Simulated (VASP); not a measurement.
# In: training a machine-learned force field on the fly

In, I4/mmm (no. 139), 36 atoms in the cell. PBE, on-the-fly training of a machine-learned force field; PAW potentials In (PBE set).

Ensemble: NpT.

## Input

INCAR.step1:
```
SYSTEM = In
GGA = PE
PREC = Normal
ENCUT = 260
EDIFF = 1E-5
NELM = 60
ALGO = Fast
LREAL = Auto
LASPH = .True.
ISMEAR = -1
SIGMA = 0.05
ISYM = 0
LWAVE = .False.
LCHARG = .False.
IBRION = 0
NSW = 3000
POTIM = 4.0
TEBEG = 103
TEEND = 447
MDALGO = 3
ISIF = 3
LANGEVIN_GAMMA = 10
LANGEVIN_GAMMA_L = 10
PMASS = 100
RANDOM_SEED = 608316 0 0
ML_LMLFF = .True.
ML_MODE = train
KPAR = 4
NCORE = 2
```

INCAR.step2, as INCAR.step1 but for:
```
- NSW = 3000
- TEBEG = 103
- TEEND = 447
+ NSW = 1500
+ TEBEG = 817
+ TEEND = 817
```

INCAR.step3, as INCAR.step2 but for:
```
- NSW = 1500
- TEEND = 817
+ NSW = 3000
+ TEEND = 408
```

INCAR.step4:
```
SYSTEM = In
GGA = PE
PREC = Normal
ENCUT = 260
EDIFF = 1E-5
NELM = 60
ALGO = Fast
LREAL = Auto
LASPH = .True.
ISMEAR = -1
SIGMA = 0.05
ISYM = 0
LWAVE = .False.
LCHARG = .False.
ML_LMLFF = .True.
ML_MODE = refit
KPAR = 4
NCORE = 2
```

KPOINTS:
```
k-points
0
Monkhorst-Pack
  2 2 2
```

ICONST:
```
LA 1 2 0
LA 1 3 0
LA 2 3 0
LR 1 0
LR 2 0
LR 3 0
S 1 0 0 0 0 0 0
S 0 1 0 0 0 0 0
S 0 0 1 0 0 0 0
S 0 0 0 1 -1 0 0
S 0 0 0 1.0145578 0 -1 0
```

POSCAR.step1:
```
In
1.0
    9.7528200000      0.0000000000      0.0000000000
    0.0000000000      9.7528200000      0.0000000000
    0.0000000000      0.0000000000      9.8948000000
In
36
Direct
    0.0000000000      0.0000000000      0.0000000000
    0.0000000000      0.0000000000      0.5000000000
    0.0000000000      0.3333333333      0.0000000000
    0.0000000000      0.3333333333      0.5000000000
    0.0000000000      0.6666666667      0.0000000000
    0.0000000000      0.6666666667      0.5000000000
    0.3333333333      0.0000000000      0.0000000000
    0.3333333333      0.0000000000      0.5000000000
    0.3333333333      0.3333333333      0.0000000000
    0.3333333333      0.3333333333      0.5000000000
    0.3333333333      0.6666666667      0.0000000000
    0.3333333333      0.6666666667      0.5000000000
    0.6666666667      0.0000000000      0.0000000000
    0.6666666667      0.0000000000      0.5000000000
    0.6666666667      0.3333333333      0.0000000000
    0.6666666667      0.3333333333      0.5000000000
    0.6666666667      0.6666666667      0.0000000000
    0.6666666667      0.6666666667      0.5000000000
    0.1666666667      0.1666666667      0.2500000000
    0.1666666667      0.1666666667      0.7500000000
    0.1666666667      0.5000000000      0.2500000000
    0.1666666667      0.5000000000      0.7500000000
    0.1666666667      0.8333333333      0.2500000000
    0.1666666667      0.8333333333      0.7500000000
    0.5000000000      0.1666666667      0.2500000000
    0.5000000000      0.1666666667      0.7500000000
    0.5000000000      0.5000000000      0.2500000000
    0.5000000000      0.5000000000      0.7500000000
    0.5000000000      0.8333333333      0.2500000000
    0.5000000000      0.8333333333      0.7500000000
    0.8333333333      0.1666666667      0.2500000000
    0.8333333333      0.1666666667      0.7500000000
    0.8333333333      0.5000000000      0.2500000000
    0.8333333333      0.5000000000      0.7500000000
    0.8333333333      0.8333333333      0.2500000000
    0.8333333333      0.8333333333      0.7500000000
```

Commands (each step's output is kept before the next begins):
```
cat potpaw_PBE.64/In/POTCAR > POTCAR
cp INCAR.step1 INCAR
cp POSCAR.step1 POSCAR
mpirun -np 8 vasp_std > vasp.out
cp ML_ABN ../ML_AB1
cp ML_ABN ML_AB
cp INCAR.step2 INCAR
mpirun -np 8 vasp_std > vasp.out
cp ML_ABN ../ML_AB1
cp CONTCAR POSCAR
cp ML_ABN ML_AB
cp INCAR.step3 INCAR
mpirun -np 8 vasp_std > vasp.out
cp ML_ABN ../ML_AB1
cp ML_FFN ../ML_FFB
cp ML_ABN ML_AB
cp INCAR.step4 INCAR
mpirun -np 8 vasp_std > vasp.out
cp ML_FFN ../ML_FF
```

## Result

- Force error on the training data (eV/Å): 0.0432
- Energy error on the training data (eV/atom): 0.00811
- Steps with first-principles forces: 403
- Steps in all: 7500

Stages of the training:

| From (K) | To (K) | Steps | With first-principles forces | Force error (eV/Å) |
|---|---|---|---|---|
| 103 | 447 | 3000 | 198 | 0.0305 |
| 817 | 817 | 1500 | 134 | 0.0406 |
| 817 | 408 | 3000 | 71 | 0.0430 |

ICONST holds the cell's shape from the second stage on; the first runs without it.

The force field was trained in 7500 steps, 403 of them with a first-principles calculation.

VASP 6.6.1 took 2692 s on 8 cores (AMD EPYC 9R45 (Zen 5)), a shared host.
